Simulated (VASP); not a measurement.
# SnO₂: relaxation of the cell

SnO₂, R-3m (no. 166), 3 atoms in the cell. PBE; PAW potentials Sn_d_GW, O_GW (PBE set).

What the run is for: choice of potentials; Relaxation passes: 2.

## Input

INCAR.step1:
```
SYSTEM = SnO2
  GGA = PE
  ISMEAR = 0
  SIGMA = 0.03
  LWAVE = .FALSE.
  LCHARG = .FALSE.
  NSW = 60
  PREC = Accurate
  LASPH = .TRUE.
  LREAL = .FALSE.
  ALGO = Normal
  EDIFF = 1E-7
  NELM = 120
  GGA_COMPAT = .FALSE.
  IBRION = 2
  ISIF = 3
  EDIFFG = -0.005
  NELMIN = 4
  ENCUT = 630
  EFERMI = MIDGAP
  KPAR = 2
```

INCAR.step3, as INCAR.step1 but for:
```
- NSW = 60
- IBRION = 2
- ISIF = 3
- EDIFFG = -0.005
- NELMIN = 4
+ ISIF = 2
```

KPOINTS:
```
k-points
0
Gamma
  8 8 8
```

POSCAR.step1:
```
SnO2
1.0
    1.6170930752      0.9336291223      4.8005925840
   -1.6170930752      0.9336291223      4.8005925840
    0.0000000000     -1.8672582446      4.8005925840
Sn O
1 2
Direct
    0.5000000000      0.5000000000      0.5000000000
    0.7628300000      0.7628300000      0.7628300000
    0.2371700000      0.2371700000      0.2371700000
```

Commands (each step's output is kept before the next begins):
```
cat potpaw_PBE.64/Sn_d_GW/POTCAR potpaw_PBE.64/O_GW/POTCAR > POTCAR
cp INCAR.step1 INCAR
cp POSCAR.step1 POSCAR
mpirun -np 2 vasp_std > vasp.out
cp CONTCAR POSCAR
mpirun -np 2 vasp_std > vasp.out
cp CONTCAR POSCAR
cp INCAR.step3 INCAR
mpirun -np 2 vasp_std > vasp.out
```

## Result

- Volume (A^3): 43.338
- Pressure left (GPa): -0.01
- Ionic steps: 6
- SCF steps in all: 74

Ionic steps (each pass sets up its plane waves anew for its first cell):

| Pass | Step | Energy (eV) | Largest force (eV/A) | Volume (A^3/atom) | Pressure (GPa) | SCF steps |
|---|---|---|---|---|---|---|
| 1 | 1 | -18.27280 | 0.1519 | 14.4955 | -0.78 | 14 |
| 1 | 2 | -18.27329 | 0.0584 | 14.3488 | 1.14 | 10 |
| 1 | 3 | -18.27408 | 0.0351 | 14.4131 | 0.30 | 8 |
| 1 | 4 | -18.27454 | 0.0074 | 14.4382 | 0.07 | 8 |
| 1 | 5 | -18.27456 | 0.0011 | 14.4459 | -0.02 | 6 |
| 2 | 6 | -18.27436 | 0.0011 | 14.4459 | -0.01 | 14 |

The volume after each pass is 14.4459, 14.4459 A^3/atom.

VASP 6.6.1 took 226 s on 2 cores (Intel Xeon 6975P-C (Granite Rapids)), a shared host.
